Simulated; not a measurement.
NiF2, relaxation

The input file (plane waves):

```yaml
crystal:
  lattice:
    - [4.76131079, 0.0, 0.0]
    - [0.0, 4.76131079, 0.0]
    - [0.0, 0.0, 3.12985563]
  atoms:
    - { symbol: Ni, position: [0.0, 0.0, 0.0], spin: 2.0 }
    - { symbol: Ni, position: [0.5, 0.5, 0.5], spin: -2.0 }
    - { symbol: F, position: [0.304, 0.304, 0.0] }
    - { symbol: F, position: [0.696, 0.696, 0.0] }
    - { symbol: F, position: [0.804, 0.196, 0.5] }
    - { symbol: F, position: [0.196, 0.804, 0.5] }
kpoints:
  mp_grid: { grid: [5, 5, 8], shift: [0, 0, 0] }
magnetization:
  spin_polarized: true
scf:
  occupations: { method: fermi_dirac, width: 0.0183 }
  lower_state_search: "off"
hamiltonian:
  pseudopotentials: { kind: paw }
  xc: pbesol
  hubbard:
    projectors: all-electron-ortho-atomic
    sites: [{ species: Ni, l: d, u_eff: 4.67 }]
basis:
  ecutwfc: 420
  fft_grid_basis: typed
relax:
  max_steps: 40
  cell: { p_target: 0.0 }
  f_tol: 0.03
output:
  forces: true
  stress: true
  eigenvalues: true
  bader: true
  populations: true
  elf: true
  write_potential: true
  volumetric_format: npy
  dos:
    e_range: [-12, 8]
    de: 0.05
    projected: { site_lists: { F: [F], Ni: [Ni] } }
checkpoint:
  read: saved_state
```

The command:

```bash
dft run input.yaml --threads 2 --pin off --max-ram 4096MiB --backend cpu --events-out ev --progress --plain --runs-dir out
```

Origin of the cell: a known structure type with other elements, at an estimated volume, so it need not be a known compound.

The saved state is a converged single point of the same cell, with its larger moments on Ni1 up, Ni2 down.

Steps («new basis» is an SCF on plane waves selected anew at the same cell):

| step | ΔF (meV/atom) | max force component (eV/Å) | P (GPa) | volume (Å³) | SCF iterations | step was |
| --- | --- | --- | --- | --- | --- | --- |
| 1 | 0.0 | 0.051 | -6.56 | 70.95 | 12 | accepted |
| 2 | -12.1 | 0.017 | -3.46 | 68.95 | 7 | accepted |
| 3 | -17.5 | 0.008 | 0.32 | 66.82 | 8 | accepted |
| 4 | -17.4 | 0.003 | 0.00 | 66.98 | 5 | accepted |
| 5 | -15.0 | 0.003 | -0.42 | 66.98 | 8 | new basis |
| 6 | -15.2 | 0.000 | 0.00 | 66.76 | 5 | accepted |
| 7 | -15.1 | 0.000 | -0.02 | 66.76 | 7 | new basis |

Before:

Space group P4_2/mnm (No. 136); the run's cell has a = 4.761 Å, b = 4.761 Å, c = 3.130 Å, α = 90.00°, β = 90.00°, γ = 90.00°. Shortest distances: F–Ni 2.05 Å, F–F 2.64 Å, Ni–Ni 3.13 Å.

After:

Space group P4_2/mnm (No. 136); the run's cell has a = 4.665 Å, b = 4.665 Å, c = 3.068 Å, α = 90.00°, β = 90.00°, γ = 90.00°. Shortest distances: F–Ni 2.00 Å, F–F 2.59 Å, Ni–Ni 3.07 Å.

```xyz
6
Lattice="4.6646 0.0000 0.0000 0.0000 4.6646 0.0000 0.0000 0.0000 3.0680" Properties=species:S:1:pos:R:3 pbc="T T T"
Ni    0.0000    0.0000    0.0000
Ni    2.3323    2.3323    1.5340
F     1.4150    1.4150    0.0000
F     3.2496    3.2496    0.0000
F     3.7474    0.9173    1.5340
F     0.9173    3.7474    1.5340
```

```yaml
Free_energy_lowered_by: 15.1 meV/atom
Volume_change: -5.92 %
Final_pressure: -0.02 GPa
Relaxation_steps_listed: 7
Site_moments_at_the_end_small_spheres_which_read_low: Ni1 +1.7, Ni2 -1.7 μB
Total_moment: 0.00 μB
```

Caveats: the magnetic state was chosen at the start cell and may not be the lowest after relaxing; the relaxation held the start's symmetry, so the end may be a saddle point.

The run took 52 s of wall time on 2 CPU thread(s) of a shared host, from a saved density.
